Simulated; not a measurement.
## Ta₂C at a changed volume — field gradients at the nuclei

The cell is an entry of the Crystallography Open Database (COD), relaxed with PBE at fixed cell and then changed (volume scaled by 0.98, ions relaxed).

```xyz
3
Lattice="3.0851 0.0000 0.0000 -1.5425 2.6717 0.0000 0.0000 0.0000 4.9132" Properties=species:S:1:pos:R:3 pbc="T T T"
Ta    0.0000    1.7812    1.2508
Ta    1.5425    0.8906    3.6624
C     0.0000    0.0000    0.0000
```

Sites (sets of like atoms) are named by element and the number of their first atom in this list.

All values are calculated (DFT, PBE, plane waves and PAW, scalar-relativistic, 420 eV cutoff, Γ-centred 17×17×10 k-points, Fermi–Dirac smearing 0.05 eV), not measured.

Conventions: |V_zz| ≥ |V_yy| ≥ |V_xx|, η = (V_xx − V_yy)/V_zz, C_Q = eQV_zz/h.

181Ta: I = 7/2, Q = 3170 mb. Quadrupole moments are those of Pyykkö's year-2017 table.

Task: What field gradients does the calculation give at each kind of site?

Result: 

```tsv
site	atoms (order as listed)	first shell	V_zz (10²¹ V/m²)	η	C_Q (MHz)
Ta	1, 2	3 C at 2.18 Å	-8.65	0.00	-663
C	3	6 Ta at 2.18 Å	-0.007	0.00	–
```

An axis of threefold or higher order runs through Ta and C, so V_zz lies along it and η is zero.

C has no stable isotope with a ground-state quadrupole moment in the table, so no C_Q is given.

The run finds no gap above 0.1 eV (a metal, or nearly one), so the gradients can move by 10 % or more with the k-mesh. Without spin–orbit coupling the gradients at and beside Ta can be off by some per cent, at some sites by more. With these PAW files V_zz is typically within 2 to 3 % of all-electron values, but misses above 10 % occur on Ta. At this changed cell the PBE pressure is 9 GPa.

The relaxation (3 steps) took 48 s of wall time (48 s of CPU time) and 0.63 GiB at its peak, on 1 thread of Intel Xeon Platinum 8259CL CPU @ 2.50GHz (Skylake/Cascade Lake) (x86_64; 16 cores open to the job, memory cap 3.0 GiB, no GPU), a shared host with a load of 0.7 a core.
